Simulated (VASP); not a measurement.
# WS2 in VASP: relaxation of cell and atoms with PBEsol+D4

Aim: the relaxation of cell and atoms of WS2 with PBEsol+D4.

Everything below comes from runs of VASP 6.6.1. Logs are shortened: lines on timing, memory, paths and dates and some standing lists are left out, and cuts for length are marked.

## Step 1: Starting point

The cell holds a sheet with vacuum, 3 atoms: a = 3.170 Å, b = 3.170 Å, c = 19.140 Å, α = 90.00°, β = 90.00°, γ = 120.00°.

The cell was built by a generator and needn't be a form met in nature.

## Step 2: Relaxation of cell and atoms, PBEsol+D4

The input, INCAR:

```
PREC     = Accurate       # precision mode
ENCUT    = 600            # plane-wave cutoff, eV
EDIFF    = 1E-7           # SCF threshold, eV
ISMEAR   = 0              # smearing method
SIGMA    = 0.03           # smearing width, eV
LREAL    = F              # projectors in reciprocal space
LASPH    = T              # aspherical terms in the spheres
NELM     = 120            # most SCF steps
ALGO     = Normal         # electronic algorithm
ISIF     = 3              # what is computed and relaxed
LWAVE    = F              # write WAVECAR
LCHARG   = F              # write CHGCAR
GGA      = PS             # functional
IVDW     = 13             # dispersion correction
IBRION   = 2              # ionic algorithm
NSW      = 40             # ionic steps
EDIFFG   = -0.005         # ionic threshold
LATTICE_CONSTRAINTS= .TRUE. .TRUE. .FALSE.
KPAR     = 2
```

The input, KPOINTS:

```
Automatic mesh
0
Gamma
  12 12 1
```

The input, POSCAR:

```
WS2
1.0
    3.1700000000      0.0000000000      0.0000000000
   -1.5850000000      2.7453005300      0.0000000000
    0.0000000000      0.0000000000     19.1400000000
S W
2 1
Direct
    0.6666670000      0.3333330000      0.4179728300
    0.6666670000      0.3333330000      0.5820271700
    0.3333330000      0.6666670000      0.5000000000
```

Potentials or basis: VASP PAW PBE potentials, release 64 (S, W_sv).

Launch:

```bash
$ cat potpaw_PBE.64/S/POTCAR potpaw_PBE.64/W_sv/POTCAR > POTCAR
$ mpirun -np 2 vasp_std > vasp.out
```

OUTCAR:

```text
PREC = Accurate
   ENCUT = 600
   EDIFF = 1E-7
   ISMEAR = 0
   LREAL = F
   LASPH = T
   NELM = 120
   ISIF = 3
   GGA = PS
   IVDW = 13
   IBRION = 2
   NSW = 40
   EDIFFG = -0.005

 ion  position               nearest neighbor table
   1  0.667  0.333  0.418-   3 2.41   3 2.41   3 2.41
   2  0.667  0.333  0.582-   3 2.41   3 2.41   3 2.41
   3  0.333  0.667  0.500-   1 2.41   2 2.41   1 2.41   2 2.41   1 2.41   2 2.41

  LATTYP: Found a hexagonal cell.
 ALAT       =     3.1700000000
 C/A-ratio  =     6.0378548896

  Lattice vectors:

 A1 = (   3.1700000000,   0.0000000000,   0.0000000000)
 A2 = (  -1.5850000000,   2.7453005300,   0.0000000000)
 A3 = (   0.0000000000,   0.0000000000,  19.1400000000)

Analysis of symmetry for initial positions (statically):
=====================================================================
 Subroutine PRICEL returns:
 Original cell was already a primitive cell.

 Routine SETGRP: Setting up the symmetry group for a
 hexagonal supercell.

 Subroutine GETGRP returns: Found 12 space group operations
 (whereof 12 operations were pure point group operations)
 out of a pool of 24 trial point group operations.

The static configuration has the point symmetry D_3h.

Analysis of symmetry for dynamics (positions and initial velocities):
=====================================================================
 Subroutine PRICEL returns:
 Original cell was already a primitive cell.

 Routine SETGRP: Setting up the symmetry group for a
 hexagonal supercell.

 Subroutine GETGRP returns: Found 12 space group operations
 (whereof 12 operations were pure point group operations)
 out of a pool of 24 trial point group operations.

The dynamic configuration has the point symmetry D_3h.

 Subroutine INISYM returns: Found 12 space group operations
 (whereof 12 operations are pure point group operations),
 and found     1 'primitive' translations

----------------------------------------------------------------------------------------

                                     Primitive cell

  volume of cell :     166.5678

  direct lattice vectors                    reciprocal lattice vectors
     3.170000000  0.000000000  0.000000000     0.315457413  0.182129422  0.000000000
    -1.585000000  2.745300530  0.000000000     0.000000000  0.364258845  0.000000000
     0.000000000  0.000000000 19.140000000     0.000000000  0.000000000  0.052246604

  length of vectors
     3.170000000  3.170000000 19.140000000     0.364258845  0.364258845  0.052246604

  position of ions in fractional coordinates (direct lattice)
     0.666667000  0.333333000  0.417972830
[... 56 lines left out ...]
   k-points           NKPTS =     19   k-points in BZ     NKDIM =     19   number of bands    NBANDS=     17
   number of dos      NEDOS =    301   number of ions     NIONS =      3
   total plane-waves  NPLWV = 125440
   dimension x,y,z NGX =    28 NGY =   28 NGZ =  160
   dimension x,y,z NGXF=    56 NGYF=   56 NGZF=  320
   ions per type =               2   1
   NGX,Y,Z   is equivalent  to a cutoff of  14.68, 14.68, 13.90 a.u.
   NGXF,Y,Z  is equivalent  to a cutoff of  29.37, 29.37, 27.79 a.u.
 SYSTEM =  unknown system
   PREC   = accura    normal or accurate (medium, high low for compatibility)
   ISTART =      0    job   : 0-new  1-cont  2-samecut
   ICHARG =      2    charge: 1-file 2-atom 10-const
   ISPIN  =      1    spin polarized calculation?
   LNONCOLLINEAR =      F non collinear calculations
   LSORBIT =      F    spin-orbit coupling
   LASPH  =      T    aspherical Exc in radial PAW
   ENCUT  =  600.0 eV  44.10 Ry    6.64 a.u.   6.33  6.33 38.23*2*pi/ulx,y,z
   NELM   =    120;   NELMIN=  2; NELMDL= -5     # of ELM steps
   EDIFF  = 0.1E-06   stopping-criterion for ELM
   LREAL  =      F    real-space projection
   EDIFFG = -.5E-02   stopping-criterion for IOM
   NSW    =     40    number of steps for IOM
   IBRION =      2    ionic relax: 0-MD 1-quasi-New 2-CG
   NFREE  =      1    steps in history (QN), initial steepest desc. (CG)
   ISIF   =      3    stress and relaxation
   ISYM   =      2    0-nonsym 1-usesym 2-fastsym
   POTIM  = 0.5000    time-step for ionic-motion
   TEBEG  =    0.0;   TEEND  =   0.0 temperature during run
   PSTRESS=    0.0 pullay stress
   NELECT =      26.0000    total number of electrons
   NUPDOWN=      -1.0000    fix difference up-down
   EMIN   =  10.00;   EMAX   =-10.00  energy-range for DOS
   EFERMI =   0.00;   METHOD = LEGACY
   ISMEAR =     0;   SIGMA  =   0.03  broadening in eV -4-tet -1-fermi 0-gaus
   EFERMI_NEDOS =   21; number of points for ismear=-14 and -15
   IALGO  =     38    algorithm
   IMIX   =      4    mixing-type and parameters
     AMIX     =   0.40;   BMIX     =  1.00
     AMIX_MAG =   1.60;   BMIX_MAG =  1.00
  volume/ion in A,a.u.               =      55.52       374.69
  Fermi-wavevector in a.u.,A,eV,Ry     =   0.881459  1.665716 10.571325  0.776970
  Thomas-Fermi vector in A             =   2.001958
   LORBIT       =      0    0 simple, 1 ext, 2 COOP (PROOUT), +10 PAW based schemes
   GGA     = PS    functional components
   LHFCALC =     F    Hartree Fock is set to
   AEXX    =    0.0000 exact exchange contribution
   IVDW    =    13    specifies the selected vdW correction
   LEPSILON=     F    determine dielectric tensor
   LRPA    =     F    only Hartree local field effects (RPA)
 conjugate gradient relaxation of ions
 non-spin polarized calculation
 Gauss-broadening in eV      SIGMA  =   0.03
  energy-cutoff  :      600.00
  volume of cell :      166.57
 maximum number of plane-waves:      5595
 NGX is ok and might be reduce to    28
   NGX = 13   NGY = 13   NGZ = 77

--------------------------------------- Ionic step        1  -------------------------------------------

 number of electron      25.9999997 magnetization

 Free energy of the ion-electron system (eV)
  ---------------------------------------------------
  ext. energy  EPLUGINS =         0.00000000
  ---------------------------------------------------
  free energy    TOTEN  =       -25.24202300 eV

  energy without entropy =      -25.24202300  energy(sigma->0) =      -25.24202300

------------------------ aborting loop because EDIFF is reached ----------------------------------------

  DFT-D4 for vdW energy calculation

  Edisp (eV):   -0.51295
[... 237 lines left out ...]
--------------------------------------- Ionic step        7  -------------------------------------------

 number of electron      25.9999999 magnetization

 Free energy of the ion-electron system (eV)
  ---------------------------------------------------
  ext. energy  EPLUGINS =         0.00000000
  ---------------------------------------------------
  free energy    TOTEN  =       -25.24730682 eV

  energy without entropy =      -25.24730682  energy(sigma->0) =      -25.24730682

 E-fermi :  -1.3502     XC(G=0):  -4.0995

 val. band max:       -1.6187410573   @ k =   0.3333   0.3333   0.0000
 cond. band min:       0.3822057078   @ k =   0.1667   0.1667   0.0000
 fundamental gap:      2.0009467651
 Fermi energy:        -1.3501713170

 k-point     1 :       0.0000    0.0000    0.0000
  band No.  band energies     occupation
      1     -75.5065      2.00000
      2     -39.7976      2.00000
      3     -39.5856      2.00000
      4     -39.5856      2.00000
      5     -16.5611      2.00000
      6     -14.8681      2.00000
[... 403 lines left out ...]
  FREE ENERGIE OF THE ION-ELECTRON SYSTEM (eV)
  ---------------------------------------------------
  free  energy   TOTEN  =       -25.7731259086 eV

  energy  without entropy=      -25.7731259086  energy(sigma->0) =      -25.77312591

 reached required accuracy - stopping structural energy minimisation
```

Wall time 2.4 min (2 MPI ranks of Intel Xeon 6975P-C (Granite Rapids), shared host); peak memory 0.4 GiB.

What came out:

| Quantity | Value |
| --- | --- |
| Free energy | -25.7731 eV |
| Relaxed volume | 54.17 Å³/atom |
| Relaxed cell | a = 3.131 Å, b = 3.131 Å, c = 19.140 Å, α = 90.00°, β = 90.00°, γ = 120.00° |
| Space group after relaxing (to 0.05 Å) | P-6m2 (No. 187) |
| Energy gained by relaxing | 6.0 meV/atom |
| Ionic steps | 7 |
| Largest force after relaxing | 0.005 eV/Å |
| Band gap on the k mesh | 2.00 eV, indirect (least direct gap 2.01 eV) |
| Dispersion energy per atom | -0.175 eV |

Forces in eV/Å, atoms in the order of the input:
```
S    0.000  0.000 -0.005
S    0.000  0.000  0.005
W    0.000  0.000  0.000
```

Step by step:
```tsv
step	energy change (eV)	largest force (eV/Å)	pressure (GPa)	volume (Å³)
1	0.0000	0.2624	-1.23	166.57
2	0.0134	0.5981	1.94	158.65
3	-0.0174	0.0915	0.05	163.11
4	-0.0174	0.0988	0.08	163.04
5	-0.0180	0.0407	0.04	162.72
6	-0.0181	0.0135	0.02	162.57
7	-0.0181	0.0048	0.01	162.52
```

Final structure:
```yaml
crystal:
  lattice:
    - [3.13129, 0.00000, 0.00000]
    - [-1.56564, 2.71177, 0.00000]
    - [0.00000, 0.00000, 19.14000]
  atoms:
    - { symbol: S, position: [0.66667, 0.33333, 0.41793] }
    - { symbol: S, position: [0.66667, 0.33333, 0.58207] }
    - { symbol: W, position: [0.33333, 0.66667, 0.50000] }
```

Caveat: the PAW data sets were made with another functional, which shifts forces and pressure a little; spin-orbit coupling is left out, which moves the levels of the heavy elements.
